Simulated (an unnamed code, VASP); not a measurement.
**Sb: VASP beside the unnamed code**

File INCAR:

```
SYSTEM = Sb
  PREC = Accurate
  ENCUT = 600
  EDIFF = 1E-6
  ISMEAR = 0
  SIGMA = 0.1
  LREAL = .False.
  LASPH = .True.
  NELM = 100
  ALGO = Normal
  ISIF = 3
  LWAVE = .False.
  LCHARG = .False.
  GGA = PE
  IBRION = 2
  NSW = 90
  EDIFFG = -0.04
```

KPOINTS

```
Automatic mesh
0
Gamma
  6 6 4
  0 0 0
```

The input POSCAR:

```
Sb
1.0
    3.1451585000      0.0000000000      0.0000000000
    0.0000000000      3.1451585000      0.0000000000
    0.0000000000      0.0000000000      5.9194270400
Sb
2
Direct
    0.0000000000      0.0000000000      0.7029731300
    0.0000000000      0.0000000000      0.2970268700
```

Input for the unnamed code:

```yaml
crystal:
  lattice:
    - [3.1451585, 0.0, 0.0]
    - [0.0, 3.1451585, 0.0]
    - [0.0, 0.0, 5.91942704]
  atoms:
    - { symbol: Sb, position: [0.0, 0.0, 0.70297313] }
    - { symbol: Sb, position: [0.0, 0.0, 0.29702687] }
basis:
  ecutwfc: 420
kpoints:
  mp_grid: { grid: [6, 6, 4] }
hamiltonian:
  xc: pbe
scf:
  occupations: { method: gaussian, width: 0.1 }
  lower_state_search: "off"
output:
  forces: true
  stress: true
  eigenvalues: true
relax:
  adjacent_minimum: "off"
  f_tol: 0.04
  max_steps: 70
  cell: { stress_tol: 0.4 }
```

Alike in both runs: task relaxation of cell and atoms; functional PBE; k mesh 6 × 6 × 4; occupations gaussian, width 0.1 eV; no spin polarisation.

```csv
,VASP,unnamed code
version,VASP 6.6.1,unnamed code
potentials or method,"VASP PAW PBE potentials, release 64 (Sb)","scalar-relativistic, plane waves, PAW"
plane-wave cutoff (eV),600,420
valence electrons in the cell,10,30
```

|  | VASP | unnamed code | unnamed code less VASP |
| --- | --- | --- | --- |
| gap on the k mesh at the Fermi level, each at its own relaxed structure (eV) | none | none | - |
| relaxed volume (Å³/atom) | 30.53 | 30.60 | +0.075 |
| relaxed cell length with the largest relative difference (Å) | 3.087 | 3.090 | +0.0027 |
| energy change over the relaxation (meV/atom) | -727 | -704 | +22.4 |

A gap of «none» marks a metal or a gap that the smearing closes. The two sets of potentials don't hold the same shells in valence.

Spin-orbit coupling is left out, which matters for the levels of Sb.

Time and hardware:

|  | VASP | unnamed code |
| --- | --- | --- |
| wall time | not given | 7.2 s |
| run on | 1 core | 1 thread |
| processor | Intel Xeon Platinum 8488C (Sapphire Rapids) | Intel Xeon 6975P-C (Granite Rapids) |
| launch command | `mpirun -np 1 vasp_std > vasp.out` | `dft run input.yaml --threads 1 --pin off --max-ram 2048MiB --backend cpu --events-out ev --progress --plain --runs-dir out` |

Each time is that of a single run on a host shared with other jobs, which can slow it. The unnamed code's time covers its whole relaxation, of 7 steps. The unnamed code was a development build.
